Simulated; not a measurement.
Start of a relaxation of CdSe:

```yaml
crystal:
  lattice:
    - [4.12910, 0.00000, 0.00000]
    - [-2.06455, 3.57591, 0.00000]
    - [0.00000, 0.00000, 9.28160]
  atoms:
    - { symbol: Cd, position: [0.00000, 0.50000, 0.33333] }
    - { symbol: Cd, position: [0.50000, 0.00000, 0.00000] }
    - { symbol: Cd, position: [0.50000, 0.50000, 0.66667] }
    - { symbol: Se, position: [0.50000, 0.50000, 0.16667] }
    - { symbol: Se, position: [0.00000, 0.50000, 0.83333] }
    - { symbol: Se, position: [0.50000, 0.00000, 0.50000] }
```

These are results of DFT PBE, scalar-relativistic, plane waves, PAW, not measurements. Cutoff 420 eV, Gaussian smearing, Γ-centred meshes. Cell and atoms relax first on a coarse mesh and then on a finer one. In between, the cell is made exact in the group found at 0.06 Å. In metals the finer mesh still leaves noise of several meV/atom or more. The steps can't lower the symmetry of their start. No spin polarisation.

A guess keeps its type if space group and coordination stay and the shape of the cell changes little (axis ratios within about 15 %, angles within 6°); the volume may change.

Q: Will the relaxed cell still be of the starting type?

A: It keeps its type. The symmetry stays P6_422 (No. 181). The volume per atom grows by 15.5 %, from 22.8 to 26.4 Å³. The shortest distance goes from 2.58 Å (Cd–Se) to 2.71 Å (Cd–Se). The ratio c/a of the conventional cell changes by a factor of 1.03. Counting neighbours within 15 % of an atom's shortest distance, the start has Cd 4, Se 4 and the end Cd 4, Se 4.

The zero of energy is the elements' standard structures at the same level; no fitted shifts are applied.

Q: At what energy does it end?

A: −0.52 eV/atom. Whether it is stable depends on the other phases of the system, which aren't compared here.

The last run used a 12×12×4 mesh (in the run's order of axes) for its 6-atom cell and Gaussian smearing of 0.10 eV. The reference form of Se is held partly by dispersion forces, which this level lacks. Symmetry constrained the relaxation, so the result can be a saddle point.

Wall time of the runs with 6 atoms in the input, where recorded: PBE single point, 9.3 s; PBE cell relaxation (2 runs), 63 s to 3 min each. They ran on one thread of Arm Neoverse V1. Launch command: `dft run input.yaml --threads 1 --pin off --max-ram 2560MiB --backend cpu --events-out ev --progress --plain --runs-dir out`. Each time covers all that its run computed. The hosts were shared with other jobs. The program was a development build.
